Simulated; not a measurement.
Input and command of a calculation (plane waves; scalar-relativistic PAW potentials unless the input names others):

```yaml
crystal:
  lattice:
    - [5.0950113673, 0.0, 0.0]
    - [-2.5475056836, 4.4124092766, 0.0]
    - [0.0, 0.0, 2.9034138076]
  atoms:
    - { symbol: Co, position: [0.0, 0.0, 0.0], spin: 2.29 }
    - { symbol: Sn, position: [0.3333333333, 0.6666666667, 0.5] }
    - { symbol: Sn, position: [0.6666666667, 0.3333333333, 0.5] }
basis:
  ecutwfc: 500
kpoints:
  mp_grid: { grid: [1, 1, 1] }
hamiltonian:
  xc: r2scan
scf:
  occupations: { method: gaussian, width: 0.1 }
  max_iter: 75
output:
  forces: true
  eigenvalues: true
  stress: true
magnetization:
  spin_polarized: true
```

```bash
dft run input.yaml --threads 1 --pin off --max-ram 3072MiB --backend cpu --events-out ev --progress --plain --runs-dir out
```

Abridged log:
```
Basis set: ecut = 500 eV, 1643 PW (Γ), exchange–correlation on 160×160×96 points (64 copies of the dense FFT grid, shifted against one another)
Bands: 29, of which v1, the nominal top of the filled ones, is band 23 counted from 1 (22 counted from 0)
Symmetry: 24 space group operations
k-points: 1
SCF iter   1: F=—  HF=-17209.569399 eV  |F-HF|=—  |Δ(HF+E_count)|=         —  Δρ=6.20e-2 (↑3.99e-2 ↓6.20e-2) dr2=9.44e-1  dr2_τ=4.05e-2  dr2_m=1.36e0  M=4.515 μB ∫|m|=4.559 μB  β_m=0.31  ethr=2.05e-3  ⟨swp⟩=2.0  Hψ=373  notcnv=0
Mixer restart at iter 1: flushing history
spin=Collinear: Kerker preconditioning applied to the charge; magnetization (m = ρ↑ − ρ↓) channel mixes plain (no charge-response kernel on spin).
SCF iter   2: F=—  HF=-17210.018497 eV  |F-HF|=—  |Δ(HF+E_count)|=   4.49e-1  Δρ=4.13e-2 (↑3.41e-2 ↓4.13e-2) dr2=4.73e-1  dr2_τ=3.58e-2  dr2_m=7.09e-1  M=4.999 μB ∫|m|=5.058 μB  β_m=0.63  ethr=2.05e-3  ⟨swp⟩=2.0  Hψ=83  notcnv=0  κ⁻¹=1.0e0(r=1)
SCF iter   3: F=—  HF=-17211.130773 eV  |F-HF|=—  |Δ(HF+E_count)|=    1.11e0  Δρ=1.05e-2 (↑9.61e-3 ↓1.05e-2) dr2=1.05e-1  dr2_τ=4.26e-3  dr2_m=2.86e-2  M=5.000 μB ∫|m|=5.111 μB  β_m=1.00  ethr=1.05e-3  ⟨swp⟩=3.0  Hψ=120  notcnv=0  defer=2  κ⁻¹=2.1e-1(r=2)
SCF iter   4: F=—  HF=-17211.267421 eV  |F-HF|=—  |Δ(HF+E_count)|=         —  Δρ=4.44e-3 (↑4.44e-3 ↓3.76e-3) dr2=2.22e-2  dr2_τ=4.77e-4  dr2_m=6.63e-4  M=5.000 μB ∫|m|=5.142 μB  β_m=1.00  ethr=2.34e-4  ⟨swp⟩=2.0  Hψ=100  notcnv=0  defer=2
Mixer restart at iter 4: flushing history
SCF iter   5: F=—  HF=-17211.292599 eV  |F-HF|=—  |Δ(HF+E_count)|=   2.52e-2  Δρ=2.60e-3 (↑2.56e-3 ↓2.60e-3) dr2=9.55e-3  dr2_τ=2.70e-4  dr2_m=6.93e-5  M=5.000 μB ∫|m|=5.145 μB  β_m=1.00  ethr=4.94e-5  ⟨swp⟩=2.0  Hψ=78  notcnv=0  defer=2  κ⁻¹=1.0e0(r=1)
SCF iter   6: F=—  HF=-17211.319630 eV  |F-HF|=—  |Δ(HF+E_count)|=   2.70e-2  Δρ=1.28e-3 (↑6.43e-4 ↓1.28e-3) dr2=1.82e-3  dr2_τ=1.93e-5  dr2_m=1.24e-4  M=5.000 μB ∫|m|=5.150 μB  β_m=1.00  ethr=2.12e-5  ⟨swp⟩=2.0  Hψ=118  notcnv=0  defer=2  κ⁻¹=5.0e-2(r=2)
SCF iter   7: F=—  HF=-17211.322347 eV  |F-HF|=—  |Δ(HF+E_count)|=   2.72e-3  Δρ=7.60e-4 (↑4.72e-4 ↓7.60e-4) dr2=8.05e-4  dr2_τ=8.03e-6  dr2_m=4.22e-5  M=5.000 μB ∫|m|=5.149 μB  β_m=1.00  ethr=4.05e-6  ⟨swp⟩=2.0  Hψ=69  notcnv=0  defer=2  κ⁻¹=1.5e-2(r=3)
SCF iter   8: F=—  HF=-17211.324079 eV  |F-HF|=—  |Δ(HF+E_count)|=   1.73e-3  Δρ=3.47e-4 (↑2.11e-4 ↓3.47e-4) dr2=1.66e-4  dr2_τ=1.89e-6  dr2_m=6.45e-6  M=5.000 μB ∫|m|=5.148 μB  β_m=1.00  ethr=1.79e-6  ⟨swp⟩=2.0  Hψ=88  notcnv=0  defer=2  κ⁻¹=1.5e-3(r=4)
   ...
SCF iter   2: F=-17211.796656 eV  HF=-17211.796656 eV  |F-HF|=1.16e-8  |Δ(HF+E_count)|=  7.28e-12  Δρ=5.56e-6 (↑8.64e-7 ↓5.56e-6) dr2=1.43e-8  dr2_τ=6.56e-11  dr2_m=5.12e-9  M=5.000 μB ∫|m|=5.114 μB  ethr=4.73e-11  ⟨swp⟩=5.0  Hψ=191  notcnv=0
SCF 3 converged in 2 iterations: F = -17211.796656 eV  dr2 = 1.43e-8
Symmetry: 4 space group operations
SCF iter   1: F=-17211.796656 eV  HF=-17211.796656 eV  |F-HF|=3.25e-8  |Δ(HF+E_count)|=         —  Δρ=1.19e-5 (↑8.63e-7 ↓1.19e-5) dr2=2.97e-8  dr2_τ=7.43e-10  dr2_m=2.18e-8  M=5.000 μB ∫|m|=5.114 μB  ethr=7.41e-11  ⟨swp⟩=1.0  Hψ=635  notcnv=0
SCF iter   2: F=-17211.796654 eV  HF=-17211.796655 eV  |F-HF|=6.51e-7  |Δ(HF+E_count)|=   1.28e-6  Δρ=1.18e-4 (↑1.63e-5 ↓1.18e-4) dr2=3.46e-6  dr2_τ=4.59e-8  dr2_m=1.82e-6  M=5.000 μB ∫|m|=5.114 μB  ethr=2.22e-6  ⟨swp⟩=1.0  Hψ=213  notcnv=0
SCF iter   3: F=-17211.796657 eV  HF=-17211.796657 eV  |F-HF|=1.25e-8  |Δ(HF+E_count)|=   2.29e-6  Δρ=1.90e-5 (↑7.68e-6 ↓1.90e-5) dr2=1.33e-7  dr2_τ=2.35e-9  dr2_m=6.59e-8  M=5.000 μB ∫|m|=5.114 μB  ethr=1.98e-8  ⟨swp⟩=1.0  Hψ=169  notcnv=0
SCF iter   4: F=-17211.796714 eV  HF=-17211.796715 eV  |F-HF|=1.57e-6  |Δ(HF+E_count)|=   5.81e-5  Δρ=4.55e-5 (↑4.55e-5 ↓2.95e-5) dr2=2.27e-6  dr2_τ=9.00e-8  dr2_m=2.11e-7  M=5.000 μB ∫|m|=5.114 μB  ethr=6.57e-10  ⟨swp⟩=1.0  Hψ=229  notcnv=0
SCF iter   5: F=-17211.796725 eV  HF=-17211.796725 eV  |F-HF|=1.05e-7  |Δ(HF+E_count)|=   9.52e-6  Δρ=1.22e-5 (↑1.22e-5 ↓8.87e-6) dr2=1.38e-7  dr2_τ=6.80e-9  dr2_m=1.91e-8  M=5.000 μB ∫|m|=5.114 μB  ethr=7.83e-9  ⟨swp⟩=1.0  Hψ=169  notcnv=0
SCF iter   6: F=-17211.796725 eV  HF=-17211.796725 eV  |F-HF|=2.56e-8  |Δ(HF+E_count)|=   5.61e-8  Δρ=4.66e-6 (↑2.30e-6 ↓4.66e-6) dr2=3.65e-8  dr2_τ=2.15e-10  dr2_m=1.56e-9  M=5.000 μB ∫|m|=5.114 μB  ethr=2.22e-10  ⟨swp⟩=1.0  Hψ=166  notcnv=0
SCF iter   7: F=-17211.796725 eV  HF=-17211.796725 eV  |F-HF|=1.51e-9  |Δ(HF+E_count)|=   1.78e-8  Δρ=1.00e-6 (↑9.58e-7 ↓1.00e-6) dr2=2.60e-9  dr2_τ=4.41e-11  dr2_m=1.75e-10  M=5.000 μB ∫|m|=5.114 μB  ethr=9.99e-11  ⟨swp⟩=1.0  Hψ=169  notcnv=0
an SCF along what the orbitals of the run's state read of its open shells (or to have them read: on a GPU, or by another smearing), with 20 of the crystal's symmetry operations given up, reached no lower state that the run goes on to. This is no proof of a minimum
SCF converged after 2 iterations
Magnetization: 5.0000 μB (25.0000 up, 20.0000 down)
Absolute magnetization: 5.1177 μB (∫|ρ↑−ρ↓|, with the PAW one-centre terms)
Spin contamination: 0.0780 ħ² per cell (⟨S²⟩ above its minimum at these occupations)
Per-site moments (μB) at R_I (Å): [(2.82921172, 1.19765819), (0.31933228, 1.19765819), (0.31933228, 1.19765819)]
Free energy (F): -17211.796656 eV
Harris-Foulkes:  -17211.796656 eV  (|F-HF|=1.16e-8)
Internal energy: -17211.796656 eV  (E = F + TS)
E sigma→0 (E₀):  -17211.796656 eV
Fermi energy:    10.947516 eV
--- Forces (eV/Å), atoms counted from 1 ---
  atom   1  Co     0.00000000     0.00000000     0.00000000
  atom   2  Sn     0.01975817     0.01140738     0.00000000
  atom   3  Sn    -0.01975817    -0.01140738     0.00000000
--- Stress (GPa, compression-positive) ---
       43.357729       3.139128       0.000000
        3.139128      39.732977       0.000000
        0.000000       0.000000    -115.608630
  P = ⅓ Tr σ = -10.8393 GPa (-108.393 kbar)
```

Question: What should be changed?

Answer: The fault is one k-point for a small cell (kpoints.mp_grid.grid: [12, 12, 16] → [1, 1, 1], the first being the value of the sound run). Setting it back cures it. The run converged all the same, with an energy at zero smearing 1.7 eV/atom below the reference's, pressure -10.84 GPa, largest force 0.023 eV/Å, gap on the mesh 1.33 eV, so convergence alone doesn't show that an input is right. A reference run on usual settings, whose relaxation ended at this geometry, converged, and the end of its own relaxation has pressure 0.00 GPa, largest force 0.000 eV/Å, no gap on the mesh.

Time: 32 s on 1 thread of Intel(R) Xeon(R) 6975P-C (Granite Rapids), with other jobs on the host, peak memory 0.52 GiB.